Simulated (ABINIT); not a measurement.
Runs of ABINIT 10.8.3 (patched build) on AlCl2. It takes space group C2/m (No. 12, monoclinic). The conventional cell has a = 7.258 Å, b = 3.549 Å, c = 6.306 Å, α = 90.00°, β = 96.41°, γ = 90.00°. Al (site symmetry 2/m) is surrounded by 4 Cl at 2.47 Å. Cl (site symmetry m) is surrounded by 2 Al at 2.47 Å. The cell was built by a generator and needn't be a form met in nature.

```csv
task,level,potentials or basis,k mesh,cutoff (eV),bands in the sums,broadening (eV),scissor shift (eV),tensor components,electron-positron correlation,gap on the mesh (eV),pressure (GPa),largest force (eV/Å)
single point,LDA,PseudoDojo NC SR LDA v0.4.1 standard,6 × 6 × 4,599,-,-,-,-,-,none,-2.7,0.30
optical spectrum,LDA,PseudoDojo NC SR LDA v0.4.1 standard,8 × 8 × 6,599,14,0.1,0,11 × 22 × 33,-,none,-2.7,0.30
positron lifetime,LDA,JTH PAW LDA v2.0,6 × 6 × 4,680,-,-,-,-,Boronski-Nieminen GGA,none,-2.4,0.30
optical spectrum,PBE,PseudoDojo NC SR PBE v0.4.1 standard,8 × 8 × 6,599,20,0.2,0,11 × 22 × 33,-,none,0.1,(a)
single point,PBE,PseudoDojo NC SR PBE v0.4.1 standard,6 × 6 × 4,599,-,-,-,-,-,none,0.1,0.21
```

Alike in all rows: no spin polarisation; cell as given; smearing fermi-dirac 0.05 eV.

**Question.** Fill in the values left out.

**Answer.** (a) 0.22.

Caveats: an odd number of electrons without spin polarisation forces a metal; a magnetic or distorted state may lie lower; the intraband (Drude) term is left out (some runs); spectra need much finer meshes, so this one isn't converged (some runs); this functional lacks dispersion, which binds the layers, so the pressure and a relaxed spacing across them are unreliable (some runs); the PAW basis is incomplete for the positron (some runs).

A k mesh can miss the band edges.

A gap of «none» marks a metal or a gap under the smearing width.

Not every run made on this cell is shown here.

Time and hardware: 5 timed runs behind this (inputs of 3 atoms) needed 62 s to 6.9 min of wall time each (median 82 s), on one thread of Arm Neoverse V1 or Intel Xeon Platinum 8259CL (Skylake/Cascade Lake). Among them: LDA single point, 62 s; PBE single point, 67 s. This isn't a like-for-like benchmark. The hosts were shared, so the times are rough.
